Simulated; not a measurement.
input.yaml

```yaml
crystal:
  lattice:
    - [-1.6179678321, 1.962909508, 1.4412131682]
    - [1.962909508, -1.6179678321, 1.4412131682]
    - [3.3798322618, 3.3798322618, -0.809451857]
  atoms:
    - { symbol: Ag, position: [0.0415862377, 0.9584137623, 1.0] }
    - { symbol: Ag, position: [0.7084137623, 0.2915862377, 0.5] }
hamiltonian:
  xc: lda
  pseudopotentials:
    kind: paw
    paw:
      Ag: "pseudopotentials/Ag.paw"
basis:
  ecutwfc: 420
  fft_grid_basis: typed
kpoints:
  mp_grid: { grid: [14, 14, 8], shift: [0, 0, 0] }
magnetization:
  spin_polarized: false
scf:
  occupations: { method: fermi_dirac, width: 0.1 }
  lower_state_search: "off"
output:
  stress: true
```

Output

```
Warning: the record states the generating functional pbe (its physics header spells it `PBE`), which answers neither for hamiltonian.xc's functional nor for the lda family's — results may be inconsistent (PPs are generated against a specific XC)
Engine: dft, x86_64-unknown-linux-gnu
Pseudopotentials: kind: paw
Pseudopotential: Ag, paw, valence charge 19, recommended cutoff 420 eV (normal) 
Functional definition: SPW92
  exchange = slater_x
  correlation = pw_c
Crystal: 2 atoms, lattice volume = 35.885 Å³
Basis set: ecut = 420 eV, 701 PW (Γ)
Bands: 23, of which v1, the nominal top of the filled ones, is band 19 counted from 1 (18 counted from 0)
Symmetry: 4 space group operations
Space group: C2/c (ITA 15), of the structure as read, at distance tolerance 3.3e-5 Å
k-points: 429 of 1568
Non-local potential: Ag, projectors of the file, l = 0: 3, l = 1: 2, l = 2: 2, l = 3: 1
PAW form: soft (Blöchl's): semilocal exchange-correlation on the pseudo side does not see the compensation charge
PAW frozen core: Ag, regenerated for the run's functional, and the local potential with it (the file was generated under x = pbe(κ = 0.804, μ = 0.2195149727645171), c = pbe(β = 0.06672455060314922))
PAW one-centre angular grid: Ag, 590 points (default); XC on 64 Gauss nodes
Initial density: superposition of atomic densities (neutral atoms: chi_scale 0, normalization atom), corrected by the library's trained network
Initial wavefunctions: pseudopotential atomic-orbital guess
Functional: x = slater, c = lda
SCF iter   1: F=—  HF=-14916.163694 eV  |F-HF|=—  |Δ(HF+E_count)|=         —  Δρ=1.36e-2  dr2=5.75e-2  ethr=1.77e-3  ⟨swp⟩=4.5  Hψ=36078  notcnv=0
SCF iter   2: F=—  HF=-14916.148348 eV  |F-HF|=—  |Δ(HF+E_count)|=   1.53e-2  Δρ=4.16e-3  dr2=3.69e-3  ethr=1.51e-4  ⟨swp⟩=2.4  Hψ=18332  notcnv=0
SCF iter   3: F=—  HF=-14916.147201 eV  |F-HF|=—  |Δ(HF+E_count)|=   1.15e-3  Δρ=1.69e-3  dr2=3.60e-4  ethr=9.72e-6  ⟨swp⟩=2.4  Hψ=13171  notcnv=0  defer=4
SCF iter   4: F=—  HF=-14916.147113 eV  |F-HF|=—  |Δ(HF+E_count)|=   8.79e-5  Δρ=1.82e-4  dr2=6.16e-6  ethr=9.47e-7  ⟨swp⟩=2.9  Hψ=19699  notcnv=0  defer=4
SCF iter   5: F=—  HF=-14916.147121 eV  |F-HF|=—  |Δ(HF+E_count)|=   8.15e-6  Δρ=3.11e-5  dr2=3.68e-7  ethr=1.62e-8  ⟨swp⟩=2.8  Hψ=18826  notcnv=0  defer=4
SCF iter   6: F=-14916.147121 eV  HF=-14916.147121 eV  |F-HF|=1.85e-9  |Δ(HF+E_count)|=   8.38e-8  Δρ=4.49e-6  dr2=7.15e-9  ethr=2.63e-10  ⟨swp⟩=4.0  Hψ=32522  notcnv=0
SCF 1 converged in 6 iterations: F = -14916.147121 eV  dr2 = 7.15e-9
SCF converged after 6 iterations
Free energy (F): -14916.147121 eV
Harris-Foulkes:  -14916.147121 eV  (|F-HF|=1.85e-9)
Internal energy: -14916.126519 eV  (E = F + TS)
E sigma→0 (E₀):  -14916.136820 eV
Entropy (-TS):   -0.020602 eV (-10.301 meV/atom)
Fermi energy:    15.772735 eV
--- Per-component energies (eV) ---
  E_band       = -517.741009
  E_kinetic    = 1053.337436
  E_local      = -4555.050679  (includes V_loc(G=0)·N_el)
  E_nonlocal   = 173.309878
  E_hartree    = 2052.663976
  E_xc         = -366.431601
  E_vxc        = -467.987867  (∫ρ·V_xc dr)
  E_paw        = -7540.737790  (= ΣΔE_a)
  E_vpaw       = -826.678235  (= ΣTr[D̂ρ^β])
  E_aug_tail   = 0.000547  (compensation charges beyond the density's cutoff)
  E_ewald      = -5734.667900
  E_core_change = 1.449615  (= ΣΔE_core)
  E_smearing   = -0.020602  (= −TS)
  E_closure    = -0.000000  (closes the sum)
  Σ components = -14916.147121   (vs F -14916.147121, Δ=0.00e0)
--- Stress (GPa, compression-positive) ---
      -11.270203      -0.444753       0.108105
       -0.444753     -11.270203       0.108105
        0.108105       0.108105     -10.850027
  P = ⅓ Tr σ = -11.1301 GPa (-111.301 kbar)
```

Cost: the run behind this (2 atoms in its input) took 3.1 s on 2 threads (processor not recorded). The program was a development build.
